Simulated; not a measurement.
Y₂Se: from a trial structure to a relaxed crystal

Computed with DFT PBE, scalar-relativistic, plane waves, PAW. Cutoff 420 eV, Γ-centred k mesh, Gaussian smearing, no spin polarisation in the final step.

This is the end of a relaxation of cell and atoms.

```
CELL_PARAMETERS angstrom
1.94990 1.12578 6.38969
-1.94990 1.12578 6.38969
0.00000 -2.25155 6.38969
ATOMIC_POSITIONS crystal
Y 0.75698 0.75698 0.75698
Y 0.24302 0.24302 0.24302
Se 0.00000 0.00000 0.00000
```

The zero of energy is the elements' standard structures at the same level; no fitted shifts are applied.

**Question.** What space group does it have?

**Answer.** R-3m (No. 166). Conventional cell: a = 3.900 Å, c = 19.169 Å. Y is coordinated by 3 Se at 2.84 Å; around Se lie 6 Y at 2.84 Å.

**Question.** How far does it lie from the elements in energy?

**Answer.** -1.13 eV/atom.

**Question.** Is it a metal?

**Answer.** Yes, bands cross the Fermi level on the 12×12×12 mesh.

The final run used a 12×12×12 mesh on its 3-atom cell and 0.10 eV smearing. For metals, differences of a few meV/atom aren't resolved. The cell came from a trial start, so Y₂Se may not exist in this structure.

Cost: 3 runs of about 1.9 core-minutes in all, on Arm Neoverse V1 (shared hosts).